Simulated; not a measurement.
# From formation energies to a reaction energy: Zr2TiC3

Method: DFT PBE, scalar-relativistic, plane waves, PAW. Settings: cutoff 420 eV, Γ-centred meshes spaced at most about 0.3 Å⁻¹, and about 0.25 Å⁻¹ or finer for metals (2π included), Gaussian smearing. No spin polarisation.

The zero of energy is the elements' standard structures at the same level; no fitted shifts are applied.

All energies are static (0 K, no zero-point motion). The reference form of C is held partly by dispersion forces, which this level lacks.

A trial structure of Zr2TiC3 (reached from: Zr and Ti ordered on rock salt sites; relaxed: space group P-3m1 (No. 164), a = 3.253 Å, c = 7.926 Å) has a formation energy of -0.798 eV/atom. At its composition the lowest mixture among the elements and 10 reference phases computed alike (others may be missing) consists of these:

```
      phase         source  ΔE_f (eV/atom)
TiC (Fm-3m)  textbook type          -0.831
ZrC (Fm-3m)  textbook type          -0.858
```

Question: Write the balanced decomposition and find its energy per atom, per formula unit and per mole of formula units.

Answer: Balancing Zr, Ti and C gives Zr2TiC3 → TiC + 2 ZrC. The left side holds 6 atoms, and the products take 2/6 (TiC) and 4/6 (ZrC) of them. The mixture therefore lies at 2/6 × (-0.831) + 4/6 × (-0.858) = -0.849 eV/atom. The reaction energy is -0.849 − (-0.798) = -0.051 eV/atom. Times 6 atoms that is -0.306 eV per Zr2TiC3, and times 96.485 it is -30 kJ per mole of Zr2TiC3. Decomposition is downhill, so the trial structure is unstable against this mixture.
